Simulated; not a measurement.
All numbers below come from DFT PBE, scalar-relativistic, plane waves, PAW. All cells share a 420 eV cutoff and Γ-centred k meshes spaced about 0.3 Å⁻¹ or finer (0.25 for metals, 2π included). No spin polarisation in the final relaxations.

Temperature and zero-point effects are left out. All come from trial cells, and lower structures may exist.

Question: These unrelaxed guesses for TiMo are each relaxed within their symmetry. Order them by the energy at which they end, lowest first.
A.

```cif
data_structure
_symmetry_space_group_name_H-M 'Pm-3m'
_symmetry_Int_Tables_number 221
_cell_length_a 3.1854
_cell_length_b 3.1854
_cell_length_c 3.1854
_cell_angle_alpha 90.000
_cell_angle_beta 90.000
_cell_angle_gamma 90.000
_cell_volume 32.32
loop_
_atom_site_label
_atom_site_type_symbol
_atom_site_symmetry_multiplicity
_atom_site_Wyckoff_symbol
_atom_site_fract_x
_atom_site_fract_y
_atom_site_fract_z
_atom_site_occupancy
Ti1 Ti 1 a 0.00000 0.00000 0.00000 1
Mo1 Mo 1 b 0.50000 0.50000 0.50000 1
```

B.

```cif
data_structure
_symmetry_space_group_name_H-M 'Fd-3m:1'
_symmetry_Int_Tables_number 227
_cell_length_a 6.3920
_cell_length_b 6.3920
_cell_length_c 6.3920
_cell_angle_alpha 90.000
_cell_angle_beta 90.000
_cell_angle_gamma 90.000
_cell_volume 261.16
loop_
_atom_site_label
_atom_site_type_symbol
_atom_site_symmetry_multiplicity
_atom_site_Wyckoff_symbol
_atom_site_fract_x
_atom_site_fract_y
_atom_site_fract_z
_atom_site_occupancy
Ti1 Ti 8 b 0.00000 0.00000 0.50000 1
Mo1 Mo 8 a 0.50000 0.00000 0.50000 1
```

C.

```cif
data_structure
_symmetry_space_group_name_H-M 'Cmme'
_symmetry_Int_Tables_number 67
_cell_length_a 3.1350
_cell_length_b 4.4340
_cell_length_c 8.8680
_cell_angle_alpha 90.000
_cell_angle_beta 90.000
_cell_angle_gamma 90.000
_cell_volume 123.27
loop_
_atom_site_label
_atom_site_type_symbol
_atom_site_symmetry_multiplicity
_atom_site_Wyckoff_symbol
_atom_site_fract_x
_atom_site_fract_y
_atom_site_fract_z
_atom_site_occupancy
Ti1 Ti 4 g 0.50000 0.75000 0.87500 1
Mo1 Mo 4 g 0.50000 0.25000 0.62500 1
```

D.

```cif
data_structure
_symmetry_space_group_name_H-M 'Cmmm'
_symmetry_Int_Tables_number 65
_cell_length_a 3.0216
_cell_length_b 4.3136
_cell_length_c 4.2190
_cell_angle_alpha 90.000
_cell_angle_beta 90.000
_cell_angle_gamma 90.000
_cell_volume 54.99
loop_
_atom_site_label
_atom_site_type_symbol
_atom_site_symmetry_multiplicity
_atom_site_Wyckoff_symbol
_atom_site_fract_x
_atom_site_fract_y
_atom_site_fract_z
_atom_site_occupancy
Ti1 Ti 2 c 0.50000 0.00000 0.50000 1
Mo1 Mo 2 a 0.00000 0.00000 0.00000 1
```

Answer: D (ends in Cmmm, 0 meV/atom), B (ends in Fd-3m, NaTl (B32) type, 13 meV/atom), A (ends in Pm-3m, caesium chloride type, 47 meV/atom), C (ends in Cmme, 60 meV/atom).

For metals, differences of a few meV/atom aren't resolved. With atoms moved at random, Cmmm came back. Without a clear test, and held by symmetry: Fd-3m, Pm-3m and Cmme. Some candidate types were left out of the draw beforehand, so a known form may be missing.

Time and hardware: 8 of the runs behind this (PBE cell relaxation; inputs of 2 to 4 atoms) needed 4.5 s to 2.5 min of wall time each (median 23 s), on one thread of Arm Neoverse V1. Launch command: `dft run input.yaml --threads 1 --pin off --max-ram 2560MiB --backend cpu --events-out ev --progress --plain --runs-dir out`. The hosts were shared with other jobs. The program was a development build.
